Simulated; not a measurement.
**Structure optimisation: palladium, simple cubic**

Method: DFT, revPBE, plane waves (420 eV) with PAW, scalar-relativistic. The PAW files were generated under PBE, with cores re-solved for the functional.

k-point mesh 12×12×12, Fermi-Dirac smearing 0.1 eV, no spin polarisation. Cell and atoms relax.

Starting structure:

```yaml
crystal:
  lattice:
    - [2.51410, 0.00000, 0.00000]
    - [0.00000, 2.51410, 0.00000]
    - [0.00000, 0.00000, 2.51410]
  atoms:
    - { symbol: Pd, position: [0.00000, 0.00000, 0.00000] }
```

Q: What cell does the relaxation end in?

A: Pm-3m with a = 2.636 Å; 18.32 Å³ per atom against 15.89 at the start (15.3 %).

Q: How much energy does the relaxation gain?

A: 148.2 meV per atom.

Path of the relaxation (the plane waves are chosen anew near the end, which can shift the energy a little):

```
step  E − E(final) (meV/atom)  V (Å³/atom)  P (GPa)  max force (eV/Å)
   0                   148.17       15.891    22.71             0.000
   1                     0.90       18.330    -0.09             0.000
   2                     0.89       18.319    -0.02             0.000
   3                     0.00       18.319     0.00             0.000
```

Run time: the revPBE relaxation behind this took 4.9 s of wall time on 2 threads (processor not recorded). The program was a development build.
